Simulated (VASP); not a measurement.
# Hf2O3 (Pn-3m) in VASP: relaxation of cell and atoms with PBE

Aim: the relaxation of cell and atoms of Hf2O3 with PBE.

All numbers are computed with VASP 6.6.1; they aren't measurements. Logs are shortened: lines on timing, memory, paths and dates and some standing lists are left out, and cuts for length are marked.

**1. The structure**

Symmetry: Pn-3m, No. 224, cubic system. Conventional cell: a = 5.080 Å, b = 5.080 Å, c = 5.080 Å, α = 90.00°, β = 90.00°, γ = 90.00°. Hf (site symmetry -3m) is surrounded by 6 O at 2.20 Å. O (site symmetry -42m) is surrounded by 4 Hf at 2.20 Å.

The cell was built by a generator and needn't be a form met in nature.

**2. Relaxation of cell and atoms, PBE**

Input file INCAR:

```
  PREC = Accurate
  ENCUT = 600
  EDIFF = 1E-7
  ISMEAR = 0
  SIGMA = 0.05
  LREAL = False
  LASPH = True
  NELM = 100
  ALGO = Fast
  ISIF = 3
  LWAVE = False
  LCHARG = False
  GGA = PE
  IBRION = 2
  NSW = 40
  EDIFFG = -0.01
```

Input file KPOINTS:

```
regular mesh
0
Gamma
  4 4 4
```

Input file POSCAR:

```
Hf2O3
1.0
    5.0800000000      0.0000000000      0.0000000000
    0.0000000000      5.0800000000      0.0000000000
    0.0000000000      0.0000000000      5.0800000000
Hf O
4 6
Direct
    0.0000000000      0.0000000000      0.0000000000
    0.0000000000      0.5000000000      0.5000000000
    0.5000000000      0.0000000000      0.5000000000
    0.5000000000      0.5000000000      0.0000000000
    0.2500000000      0.2500000000      0.7500000000
    0.2500000000      0.7500000000      0.2500000000
    0.2500000000      0.7500000000      0.7500000000
    0.7500000000      0.2500000000      0.2500000000
    0.7500000000      0.2500000000      0.7500000000
    0.7500000000      0.7500000000      0.2500000000
```

Potentials or basis: VASP PAW PBE potentials, release 64 (Hf_pv, O).

Run with:

```sh
$ cat potpaw_PBE.64/Hf_pv/POTCAR potpaw_PBE.64/O/POTCAR > POTCAR
$ mpirun -np 1 vasp_std > vasp.out
```

OUTCAR:

```text
PREC = Accurate
   ENCUT = 600
   EDIFF = 1E-7
   ISMEAR = 0
   LREAL = False
   LASPH = True
   NELM = 100
   ISIF = 3
   GGA = PE
   IBRION = 2
   NSW = 40
   EDIFFG = -0.01

 ion  position               nearest neighbor table
   1  0.000  0.000  0.000-   5 2.20   6 2.20   7 2.20   8 2.20   9 2.20  10 2.20   2 3.59   3 3.59
                             4 3.59   2 3.59   3 3.59   2 3.59   4 3.59   2 3.59   3 3.59   4 3.59
   2  0.000  0.500  0.500-   5 2.20   6 2.20   7 2.20   8 2.20   9 2.20  10 2.20   1 3.59   3 3.59
                             4 3.59   1 3.59   4 3.59   1 3.59   3 3.59   1 3.59   3 3.59   4 3.59
   3  0.500  0.000  0.500-   5 2.20   6 2.20   7 2.20   8 2.20   9 2.20  10 2.20   1 3.59   2 3.59
                             4 3.59   1 3.59   4 3.59   2 3.59   4 3.59   4 3.59   1 3.59   2 3.59
   4  0.500  0.500  0.000-   5 2.20   6 2.20   7 2.20   8 2.20   9 2.20  10 2.20   1 3.59   2 3.59
                             3 3.59   2 3.59   3 3.59   1 3.59   3 3.59   3 3.59   1 3.59   2 3.59
   5  0.250  0.250  0.750-   1 2.20   2 2.20   3 2.20   4 2.20
   6  0.250  0.750  0.250-   1 2.20   2 2.20   3 2.20   4 2.20
   7  0.250  0.750  0.750-   1 2.20   2 2.20   3 2.20   4 2.20
   8  0.750  0.250  0.250-   1 2.20   2 2.20   3 2.20   4 2.20
   9  0.750  0.250  0.750-   1 2.20   2 2.20   3 2.20   4 2.20
  10  0.750  0.750  0.250-   1 2.20   2 2.20   3 2.20   4 2.20

  LATTYP: Found a simple cubic cell.
 ALAT       =     5.0800000000

  Lattice vectors:

 A1 = (   5.0800000000,   0.0000000000,   0.0000000000)
 A2 = (   0.0000000000,   5.0800000000,   0.0000000000)
 A3 = (   0.0000000000,   0.0000000000,   5.0800000000)

Analysis of symmetry for initial positions (statically):
=====================================================================
 Subroutine PRICEL returns:
 Original cell was already a primitive cell.

 Routine SETGRP: Setting up the symmetry group for a
 simple cubic supercell.

 Subroutine GETGRP returns: Found 48 space group operations
 (whereof 12 operations were pure point group operations)
 out of a pool of 48 trial point group operations.

The static configuration has the point symmetry D_3d.
 The point group associated with its full space group is O_h .

Analysis of symmetry for dynamics (positions and initial velocities):
=====================================================================
 Subroutine PRICEL returns:
 Original cell was already a primitive cell.

 Routine SETGRP: Setting up the symmetry group for a
 simple cubic supercell.

 Subroutine GETGRP returns: Found 48 space group operations
 (whereof 12 operations were pure point group operations)
 out of a pool of 48 trial point group operations.

The dynamic configuration has the point symmetry D_3d.
 The point group associated with its full space group is O_h .

 Subroutine INISYM returns: Found 48 space group operations
 (whereof 12 operations are pure point group operations),
 and found     1 'primitive' translations

----------------------------------------------------------------------------------------

                                     Primitive cell

  volume of cell :     131.0965

  direct lattice vectors                    reciprocal lattice vectors
     5.080000000  0.000000000  0.000000000     0.196850394  0.000000000  0.000000000
     0.000000000  5.080000000  0.000000000     0.000000000  0.196850394  0.000000000
     0.000000000  0.000000000  5.080000000     0.000000000  0.000000000  0.196850394

  length of vectors
     5.080000000  5.080000000  5.080000000     0.196850394  0.196850394  0.196850394

  position of ions in fractional coordinates (direct lattice)
     0.000000000  0.000000000  0.000000000
     0.000000000  0.500000000  0.500000000
     0.500000000  0.000000000  0.500000000
     0.500000000  0.500000000  0.000000000
     0.250000000  0.250000000  0.750000000
     0.250000000  0.750000000  0.250000000
     0.250000000  0.750000000  0.750000000
     0.750000000  0.250000000  0.250000000
     0.750000000  0.250000000  0.750000000
     0.750000000  0.750000000  0.250000000

  ion indices of the primitive-cell ions
   primitive index   ion index
                 1           1
                 2           2
                 3           3
                 4           4
                 5           5
                 6           6
                 7           7
                 8           8
                 9           9
                10          10

----------------------------------------------------------------------------------------

 KPOINTS: regular mesh

Automatic generation of k-mesh.
 Grid dimensions read from file:
 generate k-points for:    4    4    4

 Generating k-lattice:

  Cartesian coordinates                     Fractional coordinates (reciprocal lattice)
     0.049212598  0.000000000  0.000000000     0.250000000  0.000000000  0.000000000
     0.000000000  0.049212598  0.000000000     0.000000000  0.250000000  0.000000000
     0.000000000  0.000000000  0.049212598     0.000000000  0.000000000  0.250000000

  Length of vectors
     0.049212598  0.049212598  0.049212598

  Shift w.r.t. Gamma in fractional coordinates (k-lattice)
     0.000000000  0.000000000  0.000000000

 Subroutine IBZKPT returns following result:
 ===========================================

 Found     10 irreducible k-points:

 Following reciprocal coordinates:
            Coordinates               Weight
  0.000000  0.000000  0.000000      1.000000
  0.250000  0.000000  0.000000      6.000000
  0.500000  0.000000  0.000000      3.000000
  0.250000  0.250000  0.000000     12.000000
  0.500000  0.250000  0.000000     12.000000
  0.500000  0.500000  0.000000      3.000000
  0.250000  0.250000  0.250000      8.000000
  0.500000  0.250000  0.250000     12.000000
  0.500000  0.500000  0.250000      6.000000
  0.500000  0.500000  0.500000      1.000000
   k-points           NKPTS =     10   k-points in BZ     NKDIM =     10   number of bands    NBANDS=     45
   number of dos      NEDOS =    301   number of ions     NIONS =     10
   total plane-waves  NPLWV =  74088
   dimension x,y,z NGX =    42 NGY =   42 NGZ =   42
   dimension x,y,z NGXF=    84 NGYF=   84 NGZF=   84
   ions per type =               4   6
   NGX,Y,Z   is equivalent  to a cutoff of  13.74, 13.74, 13.74 a.u.
   NGXF,Y,Z  is equivalent  to a cutoff of  27.49, 27.49, 27.49 a.u.
 SYSTEM =  unknown system
   PREC   = accura    normal or accurate (medium, high low for compatibility)
   ISTART =      0    job   : 0-new  1-cont  2-samecut
   ICHARG =      2    charge: 1-file 2-atom 10-const
   ISPIN  =      1    spin polarized calculation?
   LNONCOLLINEAR =      F non collinear calculations
   LSORBIT =      F    spin-orbit coupling
   LASPH  =      T    aspherical Exc in radial PAW
   ENCUT  =  600.0 eV  44.10 Ry    6.64 a.u.  10.15 10.15 10.15*2*pi/ulx,y,z
   NELM   =    100;   NELMIN=  2; NELMDL= -5     # of ELM steps
   EDIFF  = 0.1E-06   stopping-criterion for ELM
   LREAL  =      F    real-space projection
   EDIFFG = -.1E-01   stopping-criterion for IOM
   NSW    =     40    number of steps for IOM
   IBRION =      2    ionic relax: 0-MD 1-quasi-New 2-CG
   NFREE  =      1    steps in history (QN), initial steepest desc. (CG)
   ISIF   =      3    stress and relaxation
   ISYM   =      2    0-nonsym 1-usesym 2-fastsym
   POTIM  = 0.5000    time-step for ionic-motion
   TEBEG  =    0.0;   TEEND  =   0.0 temperature during run
   PSTRESS=    0.0 pullay stress
   NELECT =      76.0000    total number of electrons
   NUPDOWN=      -1.0000    fix difference up-down
   EMIN   =  10.00;   EMAX   =-10.00  energy-range for DOS
   EFERMI =   0.00;   METHOD = LEGACY
   ISMEAR =     0;   SIGMA  =   0.05  broadening in eV -4-tet -1-fermi 0-gaus
   EFERMI_NEDOS =   21; number of points for ismear=-14 and -15
   IALGO  =     68    algorithm
   IMIX   =      4    mixing-type and parameters
     AMIX     =   0.40;   BMIX     =  1.00
     AMIX_MAG =   1.60;   BMIX_MAG =  1.00
  volume/ion in A,a.u.               =      13.11        88.47
  Fermi-wavevector in a.u.,A,eV,Ry     =   1.365051  2.579573 25.352622  1.863365
  Thomas-Fermi vector in A             =   2.491314
   LORBIT       =      0    0 simple, 1 ext, 2 COOP (PROOUT), +10 PAW based schemes
   GGA     = PE    functional components
   LHFCALC =     F    Hartree Fock is set to
   AEXX    =    0.0000 exact exchange contribution
   IVDW    =     0    specifies the selected vdW correction
   LEPSILON=     F    determine dielectric tensor
   LRPA    =     F    only Hartree local field effects (RPA)
 conjugate gradient relaxation of ions
 non-spin polarized calculation
 RMM-DIIS sequential band-by-band and
 Gauss-broadening in eV      SIGMA  =   0.05
  energy-cutoff  :      600.00
  volume of cell :      131.10
 maximum number of plane-waves:      4416
 NGX is ok and might be reduce to    42
   NGX = 21   NGY = 21   NGZ = 21

--------------------------------------- Ionic step        1  -------------------------------------------

 number of electron      75.9999978 magnetization

 Free energy of the ion-electron system (eV)
  ---------------------------------------------------
  ext. energy  EPLUGINS =         0.00000000
  ---------------------------------------------------
  free energy    TOTEN  =       -99.47546250 eV

  energy without entropy =      -99.47424450  energy(sigma->0) =      -99.47485350

------------------------ aborting loop because EDIFF is reached ----------------------------------------

  FORCE on cell =-STRESS in cart. coord.  units (eV):
  Direction    XX          YY          ZZ          XY          YZ          ZX
  --------------------------------------------------------------------------------------
  -------------------------------------------------------------------------------------
  Total       -5.8068784     -5.8068784     -5.8068784      0.0000000     -0.0000000     -0.0000000
  in kB      -70.9679370    -70.9679370    -70.9679370      0.0000000     -0.0000000     -0.0000000
  external PRESSURE =     -70.9679370 kB  Pullay stress =       0.0000000 kB
[... 73 lines left out ...]
  energy  without entropy=      -99.3702392727  energy(sigma->0) =      -99.37110201

--------------------------------------- Ionic step        3  -------------------------------------------

 number of electron      76.0000015 magnetization

 Free energy of the ion-electron system (eV)
  ---------------------------------------------------
  ext. energy  EPLUGINS =         0.00000000
  ---------------------------------------------------
  free energy    TOTEN  =       -99.58197668 eV

  energy without entropy =      -99.58066414  energy(sigma->0) =      -99.58132041

 E-fermi :   6.7686     XC(G=0): -11.4515

 val. band max:        6.7519691813   @ k =   0.0000   0.0000   0.0000
 cond. band min:       7.0831336966   @ k =   0.5000   0.5000   0.0000
 fundamental gap:      0.3311645153
 Fermi energy:         6.7685566643

 k-point     1 :       0.0000    0.0000    0.0000
  band No.  band energies     occupation
      1     -26.3265      2.00000
      2     -26.3265      2.00000
      3     -25.9293      2.00000
      4     -25.9293      2.00000
      5     -25.9293      2.00000
      6     -25.9263      2.00000
[... 506 lines left out ...]
  FREE ENERGIE OF THE ION-ELECTRON SYSTEM (eV)
  ---------------------------------------------------
  free  energy   TOTEN  =       -99.5819766849 eV

  energy  without entropy=      -99.5806641409  energy(sigma->0) =      -99.58132041

 reached required accuracy - stopping structural energy minimisation
```

Wall time 3.1 min (1 thread of Intel Xeon 6975P-C (Granite Rapids), shared host); peak memory 0.3 GiB.

What came out:

| Item | Value |
| --- | --- |
| Free energy | -99.5820 eV |
| Relaxed volume | 12.65 Å³/atom |
| Relaxed cell | a = 5.020 Å, b = 5.020 Å, c = 5.020 Å, α = 90.00°, β = 90.00°, γ = 90.00° |
| Space group after relaxing (to 0.05 Å) | Pn-3m (No. 224) |
| Energy gained by relaxing | 10.7 meV/atom |
| Ionic steps | 3 |
| Pressure after relaxing | -0.1 GPa |
| Band gap on the k mesh | none (metal or under the smearing width) |

The path:
| step | energy change (eV) | largest force (eV/Å) | pressure (GPa) | volume (Å³) |
| --- | --- | --- | --- | --- |
| 1 | 0.0000 | 0.0000 | -7.10 | 131.10 |
| 2 | 0.1035 | 0.0000 | 11.60 | 120.38 |
| 3 | -0.1065 | 0.0000 | -0.11 | 126.50 |

Final structure:
```cif
data_structure
_symmetry_space_group_name_H-M 'P 1'
_symmetry_Int_Tables_number 1
_cell_length_a 5.0199
_cell_length_b 5.0199
_cell_length_c 5.0199
_cell_angle_alpha 90.000
_cell_angle_beta 90.000
_cell_angle_gamma 90.000
_cell_volume 126.50
loop_
_atom_site_label
_atom_site_type_symbol
_atom_site_fract_x
_atom_site_fract_y
_atom_site_fract_z
_atom_site_occupancy
Hf1 Hf 0.00000 0.00000 0.00000 1
Hf2 Hf 0.00000 0.50000 0.50000 1
Hf3 Hf 0.50000 0.00000 0.50000 1
Hf4 Hf 0.50000 0.50000 0.00000 1
O1 O 0.25000 0.25000 0.75000 1
O2 O 0.25000 0.75000 0.25000 1
O3 O 0.25000 0.75000 0.75000 1
O4 O 0.75000 0.25000 0.25000 1
O5 O 0.75000 0.25000 0.75000 1
O6 O 0.75000 0.75000 0.25000 1
```

Levels at points of the mesh, in eV from the Fermi level:
```csv
k point,band 34,band 35,band 36,band 37,band 38,band 39,band 40,band 41,band 42,band 43
"(0.00, 0.00, 0.00)",-3.99,-3.65,-3.65,-3.65,-0.02,-0.02,-0.02,1.07,1.07,1.17
"(0.50, 0.00, 0.00)",-4.25,-3.76,-3.76,-1.83,-1.83,0.87,0.87,1.26,1.26,1.75
"(0.50, 0.50, 0.00)",-5.72,-4.21,-4.21,-0.99,-0.99,0.31,0.31,1.11,1.11,1.28
"(0.50, 0.50, 0.50)",-5.19,-5.16,-5.16,-1.58,0.34,0.34,0.34,1.70,1.70,1.75
```
